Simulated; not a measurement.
Computed with an electronic-structure code, DFT PBE, scalar-relativistic, plane waves, PAW. Settings: cutoff 420 eV, Γ-centred meshes spaced at most about 0.3 Å⁻¹, and about 0.25 Å⁻¹ or finer for metals (2π included), Gaussian smearing. No spin polarisation.

Temperature and zero-point effects are left out.

Compare these two cells of Ir₃Ru₂, each relaxed at this level.

A.

```
Ru Ir
1.0
     2.73932    0.00000    0.00000
    -1.36966    2.37232    0.00000
     0.00000    0.00000   21.89899
Ru Ir
4 6
Direct
  0.33333 0.66667 0.15144
  0.33333 0.66667 0.75296
  0.66667 0.33333 0.24704
  0.66667 0.33333 0.84856
  0.33333 0.66667 0.94805
  0.33333 0.66667 0.34619
  0.33333 0.66667 0.55101
  0.66667 0.33333 0.05195
  0.66667 0.33333 0.44899
  0.66667 0.33333 0.65381
```

B.

```
Ru Ir
1.0
     1.35882    0.78451   11.10992
    -1.35882    0.78451   11.10992
     0.00000   -1.56903   11.10992
Ru Ir
2 3
Direct
  0.09995 0.09995 0.09995
  0.90006 0.90006 0.90006
  0.29885 0.29885 0.29885
  0.70115 0.70115 0.70115
  0.50000 0.50000 0.50000
```

Question: Which would you expect to be lower, and how large is the difference?

Answer: B is lower, by 15 meV/atom. A has Ru and Ir ordered on hcp sites, space group P-3m1 (No. 164), 14.2 Å³/atom and no gap on its mesh; B has Ru and Ir ordered on fcc sites, space group R-3m (No. 166), 14.2 Å³/atom and no gap. Counting all near atoms (those within 1.25 times the shortest distance at each site), A and B both have Ru 12, Ir 12. Both come from invented guesses. Shaken at random and relaxed again, A came back.

The k mesh leaves some 4 meV/atom of noise in the energy of each metallic cell. These runs have no spin–orbit coupling, which can matter for Ir. Cells without such a test can be saddle points.
